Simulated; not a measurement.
Level of theory: DFT PBE, scalar-relativistic, plane waves, PAW. Settings: cutoff 420 eV, Γ-centred meshes spaced at most about 0.3 Å⁻¹, and about 0.25 Å⁻¹ or finer for metals (2π included), Gaussian smearing. Collinear spin in cells that started with moments and kept them past the coarse steps, no spin elsewhere.

These are static total energies at zero pressure.

Two forms of Cr₃C₂ were relaxed alike.

1. (site moments Cr -0.2 (×2), 2.3 μB)

```
CELL_PARAMETERS angstrom
3.77085 0.00000 0.00000
-1.88542 3.26565 0.00000
0.00000 0.00000 5.20220
ATOMIC_POSITIONS crystal
Cr 0.33333 0.66667 0.50000
Cr 0.66667 0.33333 0.50000
Cr 0.00000 0.00000 0.00000
C 0.00000 0.00000 0.36765
C 0.00000 0.00000 0.63235
```

2. (site moments Cr 0.5, -0.3 (×2) μB)

```
CELL_PARAMETERS angstrom
3.71635 0.00000 0.00000
0.00000 3.71635 0.00000
0.00000 0.00000 3.71635
ATOMIC_POSITIONS crystal
Cr 0.50000 0.50000 0.00000
Cr 0.00000 0.50000 0.50000
Cr 0.50000 0.00000 0.50000
C 0.50000 0.50000 0.50000
C 0.00000 0.00000 0.00000
```

Question: Which would you expect to be lower, and how large is the difference?

Answer: Cell 1 is lower, by 10 meV/atom. Cell 1 has space group P6/mmm (No. 191), 12.8 Å³/atom and no gap on its mesh; cell 2 has space group Pm-3m (No. 221), 10.3 Å³/atom and no gap. Counting C atoms around Cr (those within 1.25 times the shortest such distance or 1.15 times the sum of covalent radii; a slash parts the counts of unlike sites), cell 1 has Cr 2/6 and cell 2 has Cr 2. Cell 1 holds C–C pairs (shortest 1.38 Å); in cell 2 the shortest C–C distance is 3.22 Å. Their magnetic states differ too, which can make part of the margin. The lower one is the more open, so pressure narrows the difference. Even the lower one lies +0.99 eV/atom against the reference forms of the elements (uncorrected), so neither is stable at this level. In cell 1, Cr on a site of symmetry -6m2 has 3 Cr at 2.18 Å and 6 C at 2.28 Å; Cr on a site of symmetry 6/mmm has 2 C at 1.91 Å; around C lie 1 C at 1.38 Å, 1 Cr at 1.91 Å and 6 Cr at 2.28 Å. In cell 2, Cr is surrounded by 2 C at 1.86 Å, 4 C at 2.63 Å and 8 Cr at 2.63 Å; C on its first site has 6 Cr at 1.86 Å; around C on its second site lie 12 Cr at 2.63 Å. Both come from invented guesses. A third cell relaxed alike, in P4/mmm, lies 0.58 eV/atom below the lower of the two. The part of the Crystallography Open Database at hand lists Cr3C2 in space group No. 62, which no cell shown has.

For metals, differences of a few meV/atom aren't resolved. Another magnetic order may lie lower. Cells relaxed within their symmetry can be saddle points.

Run times: 3 of the runs behind this (PBE cell relaxation; inputs of 5 atoms) took 89 s to 2.3 min of wall time each, on one thread of Intel Xeon Platinum 8488C (Sapphire Rapids). Launch command: `dft run input.yaml --threads 1 --pin off --max-ram 2560MiB --backend cpu --events-out ev --progress --plain --runs-dir out`. The hosts were shared, and the program was a development build.
